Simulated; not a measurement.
The calculation used DFT PBE, scalar-relativistic, plane waves, PAW. All cells share a 420 eV cutoff and Γ-centred k meshes spaced at most about 0.3 Å⁻¹ (about 0.25 or finer for metals, 2π included). No spin polarisation.

All energies are static (0 K, no zero-point motion).

Question: Order these relaxed structures of ScB₂P₃ by energy, lowest first, with the energy over the lowest of them.
1. Space group I4/mmm (No. 139), tetragonal, a = 3.859 Å, c = 11.373 Å. Around Sc lie 4 P at 2.73 Å; B is surrounded by 5 P at 2.06–2.11 Å; P on a site of symmetry -4m2 is surrounded by 4 B at 2.06 Å; around P on a site of symmetry 4/mmm lie 2 B at 2.11 Å and 4 Sc at 2.73 Å.
2. Space group R-3m (No. 166), trigonal, a = 4.650 Å, c = 13.978 Å. Sc has 6 P at 2.69 Å and 6 B at 2.77 Å; B has 3 P at 2.14 Å and 3 Sc at 2.77 Å; P has 2 B at 2.14 Å, 4 P at 2.33 Å and 2 Sc at 2.69 Å.
3. Space group P6/mmm (No. 191), hexagonal, a = 6.520 Å, c = 2.555 Å. Sc has 2 Sc at 2.56 Å; around B lie 3 P at 1.88 Å; P is surrounded by 2 B at 1.88 Å.
4. Space group P4mm (No. 99), tetragonal, a = 3.377 Å, c = 6.688 Å. Sc is surrounded by 5 B at 2.39–2.50 Å and 8 P at 2.85–2.91 Å; B on its first site has 1 P at 1.85 Å, 4 Sc at 2.39 Å and 4 P at 2.71 Å; B on its second site is surrounded by 1 Sc at 2.50 Å and 8 P at 2.53–2.54 Å; P on a site of symmetry 2mm has 4 P at 2.39 Å, 2 B at 2.54 Å, 2 B at 2.71 Å and 2 Sc at 2.85 Å; 1 more site not described.
5. Space group Cmmm (No. 65), orthorhombic, a = 3.251 Å, b = 13.672 Å, c = 3.941 Å. Sc is surrounded by 4 P at 2.55 Å, 4 P at 2.95 Å and 2 Sc at 3.25 Å; B has 2 B at 1.63 Å and 4 P at 2.34 Å; P on a site of symmetry m2m is surrounded by 4 B at 2.34 Å, 2 P at 2.52 Å and 2 Sc at 2.95 Å; P on a site of symmetry mmm is surrounded by 4 Sc at 2.55 Å.

Answer: 1 (0 meV/atom), 5 (63 meV/atom), 4 (295 meV/atom), 2 (390 meV/atom), 3 (485 meV/atom). Cell 5 holds B–B chains (shortest 1.63 Å); cell 4 holds P–P nets (shortest 2.39 Å); cell 2 holds P–P nets (shortest 2.33 Å) (bonds between like non-metal atoms; other contacts aren't counted). All come from invented guesses. Even the lowest of the cells shown lies +0.12 eV/atom against the elements.

Cells relaxed within their symmetry can be saddle points. Some types were kept out of the candidates beforehand, so the set may lack a known form.
